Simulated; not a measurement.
Computed properties of CSiFF (chair-type functionalised monolayer)

All numbers come from a plane-wave code. No spin polarisation and no zero-point or thermal motion; the cell was built from a prototype and may be hypothetical.

CSiFF (chair-type functionalised monolayer), relaxed with r2SCAN. In-plane lattice: a = 3.138 Å, b = 3.138 Å, γ = 120.0°; thickness between the outer nuclei 3.58 Å. Around C lie 1 F at 1.43 Å; around Si lie 1 F at 1.59 Å; around F lie 1 C at 1.43 Å; around F lie 1 Si at 1.59 Å.

```cif
data_structure
_symmetry_space_group_name_H-M 'P 1'
_symmetry_Int_Tables_number 1
_cell_length_a 3.1376
_cell_length_b 3.1376
_cell_length_c 30.3959
_cell_angle_alpha 90.000
_cell_angle_beta 90.000
_cell_angle_gamma 120.000
_cell_volume 259.15
loop_
_atom_site_label
_atom_site_type_symbol
_atom_site_fract_x
_atom_site_fract_y
_atom_site_fract_z
_atom_site_occupancy
C1 C 0.33333 0.66667 0.33711 1
Si1 Si 0.66667 0.33333 0.31865 1
F1 F 0.33333 0.66667 0.38415 1
F2 F 0.66667 0.33333 0.26648 1
```
Periodic in the plane only; c spans the vacuum.

Relaxed lattice by functional, symmetry kept:

| functional | k mesh | a (Å) | thickness (Å) |
| --- | --- | --- | --- |
| PBE | 12×12×1 | 3.169 | 3.61 |
| r2SCAN | 12×12×1 | 3.138 | 3.58 |
| PBEsol | 12×12×1 | 3.145 | 3.59 |
| LDA | 12×12×1 | 3.113 | 3.56 |
| HSE06 | 6×6×1 | 3.144 | 3.56 |

Gaps on the r2SCAN cell, each the least over its mesh and the special points:
```tsv
level	k mesh	gap (eV)	kind	edges	least direct gap (eV)	rough cost
LDA	12×12×1	1.72	direct	Γ	1.72	12 core-seconds
PBE	12×12×1	1.94	direct	Γ	1.94	16 core-seconds
r2SCAN	12×12×1	2.34	direct	Γ	2.34	25 core-seconds
HSE06	6×6×1	3.36	direct	Γ	3.36	4 core-minutes
PBE0	6×6×1	4.12	direct	Γ	4.12	4 core-minutes
r2SCAN0	6×6×1	4.34	direct	Γ	4.34	7 core-minutes
Hartree-Fock	6×6×1	11.03	direct	Γ	11.03	5 core-minutes
```
PBE: smearing of 0.02 eV; the others have fixed occupations.
Wave cutoffs: 420 eV, 500 eV (r2SCAN, r2SCAN0).
Costs come from shared machines and give only the order; PBE's includes the band path. The runs had 4 threads of Arm Neoverse V2 (shared host).

The HSE06 gap is direct at Γ: 3.36 eV.

r2SCAN covers 29 % of the step from PBE to HSE06, while HSE06 needs about 10 times r2SCAN's rough cost (on a coarser mesh). All these functionals give a gap of the same kind, direct.

The meshes of the hybrids are coarse, so their gaps aren't converged to the digits shown.

For some runs the program warns that the potential is rough where the density is thin, which bears on empty states near the vacuum.
